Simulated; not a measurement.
# BaAg2Te2, relaxed

Wanted: the geometry at rest of BaAg2Te2 (a known structure type filled with other elements, at an estimated volume), relaxing the atoms in a fixed cell, and its electronic structure there.

Computed, not measured: unnamed code, DFT, PBE, no spin polarisation, plane waves, PAW.

## Step 1: The system as given

It takes space group I4/mmm (No. 139, tetragonal). Conventional cell: a = 4.383 Å, b = 4.383 Å, c = 14.305 Å, α = 90.00°, β = 90.00°, γ = 90.00°. Around Ba (site symmetry 4/mmm) lie 8 Te at 3.68 Å and 8 Ag at 4.19 Å. Te (site symmetry 4mm) is surrounded by 4 Ag at 2.71 Å and 4 Ba at 3.68 Å. Around Ag (site symmetry -4m2) lie 4 Te at 2.71 Å and 4 Ag at 3.10 Å.

Its coordinates follow in the input file.

The first density is read from a saved solution for the starting cell.

## Step 2: The walk to rest

input.yaml

```yaml
crystal:
  lattice:
    - [0.0, 4.382899, 0.0]
    - [4.382899, 0.0, 0.0]
    - [2.19145, 2.19145, -7.152317]
  atoms:
    - { symbol: Ba, position: [0.0, 0.0, 0.0] }
    - { symbol: Te, position: [0.3614, 0.3614, 0.2772] }
    - { symbol: Te, position: [0.6386, 0.6386, 0.7228] }
    - { symbol: Ag, position: [0.75, 0.25, 0.5] }
    - { symbol: Ag, position: [0.25, 0.75, 0.5] }
  symmetry: { tolerance: 0.0003 }
kpoints:
  mp_grid: { grid: [6, 6, 6], shift: [0, 0, 0] }
magnetization:
  spin_polarized: false
scf:
  occupations: { method: gaussian, width: 0.0647 }
  lower_state_search: "off"
hamiltonian:
  pseudopotentials: { kind: paw }
  xc: pbe
basis:
  ecutwfc: 420
  fft_grid_basis: typed
relax:
  max_steps: 60
  f_tol: 0.03
output:
  forces: true
  stress: true
  eigenvalues: true
  bader: true
  populations: true
  elf: true
  write_potential: true
  volumetric_format: npy
  dos:
    e_range: [-12, 8]
    de: 0.05
    projected: { site_lists: { Ag: [Ag], Ba: [Ba], Te: [Te] } }
  write_density: true
checkpoint:
  read: saved_state
```

Command:

```
dft run input.yaml --threads 2 --pin off --max-ram 3584MiB --backend cpu --events-out ev --progress --plain --runs-dir out
```

What does the calculation give? Wanted: moves; energy gained; largest move; pressure left in the fixed cell; gap; Bader charges.

The runs gave:

| quantity | value |
| --- | --- |
| moves | 2 |
| energy gained | 109.5 meV/atom |
| largest move | 0.24 Å (Te) |
| space group (0.01 Å), before / after | I4/mmm / I4/mmm |
| pressure left in the fixed cell | 3.9 GPa |
| gap (mesh) | 0.34 eV, direct |
| Bader charges | Ba +1.32, Te -0.72, Ag +0.05 e |

In words: In the fixed cell the largest move of an atom is 0.24 Å; the energy fell by 109.5 meV per atom. The fixed cell still holds a mean pressure of 3.9 GPa, so it would expand if let free. The run held to 16 symmetry operations, so a lower structure without them is not ruled out. The levels show a gap of 0.34 eV, direct at the points sampled. The run has no spin-orbit coupling, which matters for the gap with elements this heavy. By Bader's partition Ba gives up most (+1.32 e) and Te takes most (-0.72 e).

Limits of this run: the SCF threshold is loose for a stress.

Run time: the run behind this (5 atoms in its input) needed 42 s (wall time) on 2 threads of Arm Neoverse V1, with a peak memory of 0.54 GiB. The host was shared, so the time is rough. The program was a development build.
